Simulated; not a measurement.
Structure relaxation of CaSb3

Theory: DFT PBE, scalar-relativistic, plane waves, PAW. Cutoff 420 eV, Γ-centred k mesh, Gaussian smearing, no spin polarisation in the final step.

CaSb3 was placed on the AlF3 structure type (R-3c, No. 167), with Ca in place of Al, Sb in place of F, at a guessed volume.

```
Ca Sb
1.0
     3.47427    2.00587    5.84678
    -3.47427    2.00587    5.84678
     0.00000   -4.01174    5.84678
Ca Sb
2 6
Direct
  0.50000 0.50000 0.50000
  0.00000 0.00000 0.00000
  0.17750 0.32250 0.75000
  0.75000 0.17750 0.32250
  0.32250 0.75000 0.17750
  0.82250 0.67750 0.25000
  0.25000 0.82250 0.67750
  0.67750 0.25000 0.82250
```

Cell and atoms relax at zero pressure; the relaxation can't lower the symmetry of the start. After a coarse first stage the cell is made exact in the group found at 0.06 Å.

Energies over the elements count from the elements' standard structures at the same level, with no empirical corrections.

Question: Which crystal results?

Answer: It keeps R-3c (No. 167), but not the shape of the type it started on. Conventional cell: a = 8.265 Å, c = 11.766 Å. Ca has 12 Sb at 3.45–3.47 Å; around Sb lie 4 Sb at 3.13 Å and 4 Ca at 3.45–3.47 Å (next Sb at 3.87 Å).

Space group R-3c:H (No. 167). a = 8.265 Å, b = 8.265 Å, c = 11.766 Å, α = 90.00°, β = 90.00°, γ = 120.00°
```tsv
atom	site	symmetry	x	y	z
Ca	6b	-3.	0.3333	0.6667	0.1667
Sb	18e	.2	0.5521	0.6667	0.4167
```

Question: What are its volume, energy, density and gap?

Answer: The volume per atom is 29.00 Å³. The density is 5.80 g/cm³. The energy over the elements is -0.28 eV/atom and the gap on the 6×6×6 mesh is 0 eV (a metal).

The final run used a 6×6×6 mesh on its 8-atom cell and 0.10 eV smearing. The k mesh leaves about 4 meV/atom of noise in metals. Spin–orbit coupling is left out. A structure relaxed within its symmetry needn't be a true minimum.

Cost: 4 runs of about 11 core-minutes in all, on Arm Neoverse V2 (shared hosts).